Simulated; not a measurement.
## Structures of TeP₂: which is lowest?

Plane-wave DFT with scalar-relativistic PAW potentials, cutoff 420 eV, Γ-centred meshes chosen by cell and gap, Gaussian smearing with energies taken to zero width. Every cell was relaxed (cell and atoms) in a run of its own, within the symmetry of its start. Functional: PBE.

Relaxed structures (starts from databases or built by putting these elements on another compound's sites):
A. I4/mmm, 3 atoms in the computed cell, a = 3.284 Å, c = 12.239 Å; sites (symmetry × multiplicity) Te 4/mmm × 2, P 4mm × 4; start: built
B. P3_221, 9 atoms in the computed cell, a = 8.212 Å, c = 5.285 Å; sites (symmetry × multiplicity) Te .2. × 3, P 1 × 6; start: built

Task: Rank them by energy. Could pressure change the order?

Result:
| structure | group | E − E(lowest) (meV/atom) | V (Å³/atom) | gap on mesh (eV) |
| --- | --- | --- | --- | --- |
| A | I4/mmm | 0.0 | 22.00 | 0.00 |
| B | P3_221 | 61 | 34.29 | 0.67 |

A is lowest, 61 meV/atom under B. The lowest is also the densest of these, so pressure wouldn't bring one of the others in at first order. Other structures may lie lower than all of these, and vibrations aren't counted.

Spin-orbit coupling is left out, which matters for the bands of heavy elements.

Of two timed runs behind this (PBE cell relaxation; inputs of 3 to 9 atoms), the shorter took 6 min of wall time and the longer 7.7 min, on one thread of Intel Xeon Platinum 8259CL (Skylake/Cascade Lake). The hosts were shared, so the times are rough. The program was a development build.
